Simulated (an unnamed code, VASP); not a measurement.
# Fe: VASP beside the unnamed code

```
CELL_PARAMETERS angstrom
-1.34982 1.34982 1.34982
1.34982 -1.34982 1.34982
1.34982 1.34982 -1.34982
ATOMIC_POSITIONS crystal
Fe 0.00000 0.00000 0.00000
```

Alike in both runs: task single point; functional LDA; k mesh 17 × 17 × 17; occupations fermi-dirac, width 0.1 eV; no spin polarisation.

|  | VASP | unnamed code |
| --- | --- | --- |
| version | VASP 6.6.1 | unnamed code |
| potentials or method | VASP PAW LDA potentials, release 64 (Fe) | plane waves (420 eV) with PAW, scalar-relativistic |
| plane-wave cutoff (eV) | 520 | 420 |
| valence electrons in the cell | 8 | 16 |

The unnamed code gave:

| Item | Value |
| --- | --- |
| pressure (GPa) | 0.1 |

Question: Which values does VASP return?

Answer: Pressure (GPa): -0.1.

The two sets of potentials don't hold the same shells in valence. The unnamed code warned: «pseudo_functional_mismatch».

Caveats: the run has no spin polarisation. Spin polarisation is off, so any magnetic state and its effect on volume and gap are missing.

Cost of the runs:

- unnamed code: 0.73 s of wall time on 2 threads of an Arm Neoverse V2, started by `dft run input.yaml --threads 2 --pin off --max-ram 5120MiB --backend cpu --events-out ev --progress --plain --runs-dir out`.

Each run was timed once on a shared host, so it is rough. A time includes anything else that the run computed. The unnamed code was a development build.
